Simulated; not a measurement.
All numbers below come from DFT PBE, scalar-relativistic, plane waves, PAW. All cells share a 420 eV cutoff and Γ-centred k meshes spaced about 0.3 Å⁻¹ or finer (0.25 for metals, 2π included). No spin polarisation.

Relaxed structures of Zn₂O, with energies over the first row. Coordination counts O atoms around Zn (those within 1.25 times the shortest such distance or 1.15 times the sum of covalent radii; the shortest distance is added where it is long for a bond; a slash parts the counts of unlike sites).

```csv
#,form,sites,V (Å³/atom),coordination,ΔE (meV/atom)
1,P3m1,"Zn 1b, 1c, 1a, 1b; O 1a, 1b",13.9,Zn 1/1 from 3.0 Å/3/4,0
2,"anti-cadmium iodide type, P-3m1",Zn 2d; O 1a,12.2,Zn 3,75
3,R-3m,Zn 6c; O 3a,13.5,Zn 3,125
```

A further structure, relaxed alike:

```
CELL_PARAMETERS angstrom
1.50127 0.86676 4.71041
-1.50127 0.86676 4.71041
0.00000 -1.73352 4.71041
ATOMIC_POSITIONS crystal
Zn 0.76038 0.76038 0.76038
Zn 0.23962 0.23962 0.23962
O 0.00000 0.00000 0.00000
```

Problem. Where does it fall in the ranking, and at what energy?

Solution. It is the highest, 140 meV/atom above row 1, with space group R-3m (No. 166) and 12.3 Å³/atom; it is of the anti-cadmium chloride type. Counting O atoms around Zn, this cell has Zn 3 and row 1 has Zn 1/1 from 3.0 Å/3/4. Zn is surrounded by 3 O at 2.18 Å; O is surrounded by 6 Zn at 2.18 Å.

For metals, differences of a few meV/atom aren't resolved. Trial moments fell under 0.15 μB along the way in P3m1, P-3m1 and R-3m; another start might hold them. With atoms moved at random, row 1 ended within 5 meV/atom of its own energy, in a cell of lower symmetry. With atoms moved at random, row 2 came back. Row 3 and the further cell had no clear such test and can be saddle points.

Wall time of the runs, where recorded: PBE single point (8 runs, 3 to 6 atoms), 8.3 to 35 s each on one thread; PBE cell relaxation (4 runs, 3 to 6 atoms), 46 s to 5.6 min each on one thread; PBE phonon run, 32 min on 3 threads. They ran on Intel Xeon at 2.5 GHz (Skylake/Cascade Lake). The times give a sense of scale, and aren't a controlled comparison. The hosts were shared, so the times are rough. The program was a development build.
